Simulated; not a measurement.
Input

```yaml
crystal:
  lattice:
    - [0.0, 2.8661700131, 2.8661700131]
    - [2.8661700131, 0.0, 2.8661700131]
    - [2.8661700131, 2.8661700131, 0.0]
  atoms:
    - { symbol: Pd, position: [0.125, 0.125, 0.125] }
    - { symbol: Pd, position: [0.875, 0.875, 0.875] }
hamiltonian:
  xc: pbe
  pseudopotentials:
    kind: paw
    paw:
      Pd: "pseudopotentials/Pd.paw"
basis:
  ecutwfc: 420
  fft_grid_basis: typed
kpoints:
  mp_grid: { grid: [11, 11, 11], shift: [0, 0, 0] }
magnetization:
  spin_polarized: false
scf:
  occupations: { method: fermi_dirac, width: 0.1 }
  lower_state_search: "off"
output:
  stress: true
```

Terminal output

```
Engine: dft, x86_64-unknown-linux-gnu
Pseudopotentials: kind: paw
Pseudopotential: Pd, paw, valence charge 18, recommended cutoff 420 eV (normal) 
Functional definition: PBE
  parameter kappa = 0.804
  parameter beta = 0.06672455060314922
  exchange = pbe_x(kappa = kappa, mu = beta*pi^2/3)
  correlation = pbe_c(beta = beta)
Crystal: 2 atoms, lattice volume = 47.091 Å³
Basis set: ecut = 420 eV, 941 PW (Γ)
Bands: 22, of which v1, the nominal top of the filled ones, is band 18 counted from 1 (17 counted from 0)
Symmetry: 48 space group operations
Space group: Fd-3m (ITA 227), of the structure as read, at distance tolerance 3.6e-5 Å
k-points: 56 of 1331
Non-local potential: Pd, projectors of the file, l = 0: 2, l = 1: 2, l = 2: 2, l = 3: 1
PAW form: soft (Blöchl's): semilocal exchange-correlation on the pseudo side does not see the compensation charge
PAW one-centre angular grid: Pd, 590 points (default); XC on 64 Gauss nodes
Initial density: superposition of atomic densities (neutral atoms: chi_scale 0, normalization atom), corrected by the library's trained network
Initial wavefunctions: pseudopotential atomic-orbital guess
Functional: x = pbe(κ = 0.804, μ = 0.2195149727645171), c = pbe(β = 0.06672455060314922)
SCF iter   1: F=—  HF=-13943.493352 eV  |F-HF|=—  |Δ(HF+E_count)|=         —  Δρ=5.94e-3  dr2=2.38e-3  ethr=1.77e-3  ⟨swp⟩=5.3  Hψ=5379  notcnv=0
SCF iter   2: F=—  HF=-13943.494432 eV  |F-HF|=—  |Δ(HF+E_count)|=   1.08e-3  Δρ=5.09e-4  dr2=3.65e-5  ethr=6.62e-6  ⟨swp⟩=2.4  Hψ=2291  notcnv=0
SCF iter   3: F=—  HF=-13943.494441 eV  |F-HF|=—  |Δ(HF+E_count)|=   9.39e-6  Δρ=5.20e-5  dr2=1.28e-6  ethr=1.01e-7  ⟨swp⟩=2.4  Hψ=1925  notcnv=0
SCF iter   4: F=—  HF=-13943.494443 eV  |F-HF|=—  |Δ(HF+E_count)|=   2.17e-6  Δρ=4.06e-5  dr2=8.02e-7  ethr=3.54e-9  ⟨swp⟩=2.3  Hψ=2036  notcnv=0
iter 5 did not close the SCF: its close was put off for the readings that it lacked (scf_convergence_deferred on its scf_iter line)
SCF iter   5: F=-13943.494443 eV  HF=-13943.494443 eV  |F-HF|=8.57e-9  |Δ(HF+E_count)|=   1.66e-7  Δρ=5.53e-6  dr2=1.15e-8  ethr=2.23e-9  ⟨swp⟩=2.1  Hψ=1775  notcnv=0
SCF iter   6: F=-13943.494443 eV  HF=-13943.494443 eV  |F-HF|=5.93e-10  |Δ(HF+E_count)|=   9.43e-9  Δρ=6.86e-7  dr2=1.22e-10  ethr=3.18e-11  ⟨swp⟩=1.7  Hψ=3947  notcnv=0
SCF 1 converged in 6 iterations: F = -13943.494443 eV  dr2 = 1.22e-10
SCF converged after 6 iterations
Free energy (F): -13943.494443 eV
Harris-Foulkes:  -13943.494443 eV  (|F-HF|=5.93e-10)
Internal energy: -13943.319220 eV  (E = F + TS)
E sigma→0 (E₀):  -13943.406831 eV
Entropy (-TS):   -0.175224 eV (-87.612 meV/atom)
Fermi energy:    10.618016 eV
--- Per-component energies (eV) ---
  E_band       = -597.233876
  E_kinetic    = 1028.249622
  E_local      = -5392.716215  (includes V_loc(G=0)·N_el)
  E_nonlocal   = 436.068592
  E_hartree    = 2206.267903
  E_xc         = -334.803017
  E_vxc        = -419.580401  (∫ρ·V_xc dr)
  E_paw        = -7502.133996  (= ΣΔE_a)
  E_vpaw       = -661.791492  (= ΣTr[D̂ρ^β])
  E_aug_tail   = 0.000411  (compensation charges beyond the density's cutoff)
  E_ewald      = -4384.252519
  E_smearing   = -0.175224  (= −TS)
  E_closure    = -0.000000  (closes the sum)
  Σ components = -13943.494443   (vs F -13943.494443, Δ=0.00e0)
--- Stress (GPa, compression-positive) ---
        3.059000       0.000000       0.000000
       -0.000000       3.059000       0.000000
        0.000000       0.000000       3.059000
  P = ⅓ Tr σ = 3.0590 GPa (30.590 kbar)
```

Launched by

```sh
dft run input.yaml --threads 1 --pin off --max-ram 3584MiB --backend cpu --events-out ev --progress --plain --runs-dir out
```

On 1 thread of Intel(R) Xeon(R) Platinum 8259CL CPU @ 2.50GHz (Skylake/Cascade Lake) (shared host) this took about 4.3 s of wall time and 4.3 s of CPU time.
